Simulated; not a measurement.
Theory: DFT PBE, scalar-relativistic, plane waves, PAW. Cutoff 420 eV, Γ-centred meshes of about 0.25 Å⁻¹ or finer for metals and 0.3 Å⁻¹ for insulators (2π included), Gaussian smearing. No spin polarisation.

Temperature and zero-point effects are left out.

Two forms of Hf2TaN4 were relaxed alike.

A.

```
Hf Ta N
1.0
     0.00000    4.48878    4.48878
     4.48878    0.00000    4.48878
     4.48878    4.48878    0.00000
Hf Ta N
4 2 8
Direct
  0.12500 0.62500 0.12500
  0.62500 0.12500 0.12500
  0.12500 0.12500 0.62500
  0.12500 0.12500 0.12500
  0.50000 0.50000 0.50000
  0.75000 0.75000 0.75000
  0.88353 0.37216 0.37216
  0.37216 0.88353 0.37216
  0.37216 0.37216 0.88353
  0.37216 0.37216 0.37216
  0.87784 0.36647 0.87784
  0.36647 0.87784 0.87784
  0.87784 0.87784 0.36647
  0.87784 0.87784 0.87784
```

B.

```
Hf Ta N
1.0
     5.30140    0.00000    0.00000
     0.00000    3.18867    0.00000
    -1.65544    0.00000    5.19125
Hf Ta N
2 1 4
Direct
  0.50000 0.00000 0.50000
  0.50000 0.50000 0.00000
  0.00000 0.00000 0.00000
  0.75367 0.50000 0.75487
  0.73825 0.00000 0.22143
  0.24633 0.50000 0.24513
  0.26175 0.00000 0.77857
```

Question: Which would you expect to be lower, and how large is the difference?

Answer: A is lower, by 56 meV/atom. A has the spinel type, space group Fd-3m (No. 227), 12.9 Å³/atom and no gap on its mesh; B has space group P2/m (No. 10), 12.5 Å³/atom and no gap. Counting N atoms around Hf and Ta (those within 1.25 times the shortest such distance or 1.15 times the sum of covalent radii), A has Hf 6, Ta 4 and B has Hf 6, Ta 6. The lower one is the more open, so pressure narrows the difference. Both come from trial cells of a structure search, whose lowest cell (C2/m, 12.6 Å³/atom) lies 92 meV/atom below the lower of the two.

Spin–orbit coupling, which can matter for Hf and Ta, is left out. Trial moments fell under 0.15 μB along the way in Fd-3m and P2/m; another start might hold them. Cells relaxed within their symmetry can be saddle points. Some structure types and database cells were kept out of the candidates from the start, so a known form may be missing.

Wall time of the runs with 7 to 14 atoms in the input, where recorded: PBE single point (4 runs), 47 to 60 s each; PBE cell relaxation (3 runs), 77 s to 5.8 min each. They ran on one thread of Intel Xeon at 2.7 GHz. Launch command: `dft run input.yaml --threads 1 --pin off --max-ram 2560MiB --backend cpu --events-out ev --progress --plain --runs-dir out`. Each time covers all that its run computed. The hosts were shared with other jobs. The program was a development build.
